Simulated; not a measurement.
Relaxed sheet of TaO$_{2}$ (a trial structure of the 1T type):

```
Ta O
1.0
     3.02906    0.00000    0.00000
    -1.51453    2.62325    0.00000
     0.00000    0.00000   32.00000
Ta O
1 2
Direct
  0.00000 0.00000 0.50000
  0.33333 0.66667 0.53521
  0.66667 0.33333 0.46479
```

The calculation used DFT PBE+D3(BJ), scalar-relativistic, plane waves, PAW. Plane waves to 420 eV, a k mesh through Γ of 15×15×1 on the computed 3-atom cell and Gaussian smearing (0.10 eV); no spin polarisation. No periodic images along c.

Atoms relax at each strain; stress is positive in compression. Unstrained: gap none (metal or semimetal), thickness 2.254 Å.

**Question.** Which strain in the plane gives ΔE (meV/cell) = 37.1, σxx (N/m) = -3.28, σyy (N/m) = -3.28?

**Answer.** Biaxial strain of +2 %. Stress that grows in proportion gives ΔE = ½σεA, with A = 7.95 Å² unstrained and both stresses added, so ε is about +2.3 %; negative stress means stretching. The gap is then none (metal or semimetal).

Spin-orbit coupling is left out, which matters for the bands of heavy elements. Spin polarisation was left out, and a magnetic state may lie lower.

Wall times with 3 atoms in the input, where recorded: PBE+D3(BJ) relaxation (5 runs), 29 to 42 s each on one thread (processor not recorded); PBE+D3(BJ) cell relaxation, 72 s on one thread of Intel Xeon Platinum 8259CL (Skylake/Cascade Lake). Each time covers all that its run computed. Some hosts were shared with other jobs. The program was a development build.
